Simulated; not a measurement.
SnS2 built on the CdCl2 prototype at its r2SCAN+rVV10 geometry. The base run uses PBE on a modest mesh; each further run changes one setting, sensibly or not. Doubtful ones may also carry a cap on iterations. All numbers are computed, and spin polarisation is off unless an edit sets a moment.

Base input:
```yaml
crystal:
  lattice:
    - [1.8307252305, 1.0569697046, 6.0176040142]
    - [-1.8307252305, 1.0569697046, 6.0176040142]
    - [0.0, -2.1139394093, 6.0176040142]
  atoms:
    - { symbol: Sn, position: [0.0, 0.0, 0.0] }
    - { symbol: S, position: [0.2523399205, 0.2523399205, 0.2523399205] }
    - { symbol: S, position: [0.7476600795, 0.7476600795, 0.7476600795] }
kpoints:
  mp_grid: { grid: [6, 6, 6] }
hamiltonian:
  xc: pbe
scf:
  occupations: { method: fixed }
  n_extra_bands: 4
output:
  forces: true
  stress: true
  eigenvalues: true
```

Base results:
```
Basis set: ecut = 420 eV, 1371 PW (Γ), FFT grids on a1−a3, a2−a3, a3
Symmetry: 12 space group operations
Space group: R-3m (ITA 166)
k-points: 32 of 216
SCF converged after 6 iterations
Free energy (F): -7829.421505 eV
Fermi energy:    6.156988 eV
--- Forces (eV/Å), atoms counted from 1 ---
  atom   1  Sn      0.00000      0.00000      0.00000
  atom   2  S       0.00000      0.00000    -0.20934
  atom   3  S       0.00000      0.00000      0.20934
--- Stress (GPa, compression-positive) ---
        3.083147       0.000000       0.000000
        0.000000       3.083147       0.000000
        0.000000       0.000000       3.137819
  P = ⅓ Tr σ = 3.1014 GPa (31.014 kbar)
```
The gap over this mesh is 1.104 eV.

Run as `dft run input.yaml --threads 4 --pin off --max-ram 3686MiB --backend cpu --events-out ev --progress --plain --runs-dir out`.

**Question.** What happens with this change?
```yaml
hamiltonian:
  xc: pbesol
```

**Answer.** The mean stress moves by -2.92 GPa and the gap on the mesh by -0.101 eV (to 1.003). It's another functional on the same cell, so totals aren't comparable.
```
SCF converged after 7 iterations
Free energy (F): -7720.816568 eV
Fermi energy:    6.087760 eV
--- Forces (eV/Å), atoms counted from 1 ---
  atom   1  Sn      0.00000      0.00000      0.00000
  atom   2  S       0.00000      0.00000    -0.03824
  atom   3  S       0.00000      0.00000      0.03824
--- Stress (GPa, compression-positive) ---
       -0.025212       0.000000       0.000000
        0.000000      -0.025212       0.000000
        0.000000       0.000000       0.589758
  P = ⅓ Tr σ = 0.1798 GPa (1.798 kbar)
--- Band table (eV; the first three rows and the last of 32) ---
  k-point 0: bands = […, 0.5463, 5.4200, 5.4200, 5.7113, 5.7113, 5.9805, 7.8748, 9.5036, 11.1938, 11.1938]
  k-point 1: bands = […, 0.5868, 3.6077, 4.5984, 4.7418, 5.7912, 5.8651, 8.8134, 10.3832, 11.4936, 11.8656]
  k-point 2: bands = […, -0.0884, 2.1439, 3.4394, 3.9410, 5.3956, 5.5948, 8.1621, 10.8705, 12.7035, 12.7118]
  k-point 31: bands = […, 1.4313, 4.2781, 5.3113, 5.3113, 5.8141, 5.8141, 8.9869, 9.6679, 11.3084, 11.3084]
```

**Question.** Predict the outcome of this edit.
```yaml
scf:
  mixing: { ndim: 2 }
  max_iter: 83
```

**Answer.** It converges in 7 iterations against the base's 6. This key steers the way to the solution, not the solution: the results stay as they were.

One of the further runs printed
```
SCF converged after 8 iterations
Free energy (F): -7825.527781 eV
Fermi energy:    6.281169 eV
--- Forces (eV/Å), atoms counted from 1 ---
  atom   1  Sn      0.00000      0.00000      0.00000
  atom   2  S       0.00000    -0.41267    -0.63406
  atom   3  S       0.00000      0.41267      0.63406
--- Stress (GPa, compression-positive) ---
       27.349568       0.000000       0.000000
        0.000000       8.405355       2.720595
        0.000000       2.720595       1.277548
  P = ⅓ Tr σ = 12.3442 GPa (123.442 kbar)
```

**Question.** Which setting had been changed?
A. scf.mixing.beta: 0.005
B. basis.ecutrho_ratio: 12
C. kpoints.mp_grid.grid: [1, 1, 8]
D. scf.occupations: fermi_dirac 0.05

**Answer.** C. The free energy moves by +1298 meV an atom, the mean stress by +9.24 GPa (single components by up to 24.3) and the gap on the mesh by +0.614 eV (to 1.718). The mesh breaks the crystal's symmetry, so the stress, and any force that symmetry no longer fixes, lose it too. The gap changes mostly because other points are sampled; a mesh that misses a band edge overestimates it. The mesh is too coarse.

**Question.** These lines are set or replaced. What follows?
```yaml
kpoints:
  mp_grid: { grid: [2, 2, 2] }
```

**Answer.** The free energy moves by +561 meV an atom, the mean stress by +5.18 GPa and the gap on the mesh by +0.033 eV (to 1.137). The mesh is too coarse.
```
k-points: 4 of 8
SCF converged after 7 iterations
Free energy (F): -7827.738364 eV
Fermi energy:    6.255137 eV
--- Forces (eV/Å), atoms counted from 1 ---
  atom   1  Sn      0.00000      0.00000      0.00000
  atom   2  S       0.00000      0.00000      0.14322
  atom   3  S       0.00000      0.00000    -0.14322
--- Stress (GPa, compression-positive) ---
       11.941793       0.000000       0.000000
        0.000000      11.941793       0.000000
        0.000000       0.000000       0.967046
  P = ⅓ Tr σ = 8.2835 GPa (82.835 kbar)
```

**Question.** What happens with this change?
```yaml
scf:
  occupations: { method: methfessel_paxton, width: 0.2 }
```

**Answer.** Energy, stress and gap stay within 1 meV an atom, 0.1 GPa and 0.005 eV of the base.

**Question.** The input is altered as follows. How does the run end?
```yaml
crystal:
  symmetry: { detect: false }
```

**Answer.** It converges in 6 iterations, as the base does, on 112 k points in place of 32. The result is the base's, as it should be for a key that only affects how the solution is found.

No spin-orbit coupling is included; it can move band edges with weight on the heavy atoms by tenths of an eV.

Time and hardware: 7 timed runs behind this (inputs of 3 atoms) needed 0.27 to 2.8 s of wall time each (median 0.62 s), on 4 threads (processor not recorded). For example: PBE single point, 0.6 s. The program was a development build.
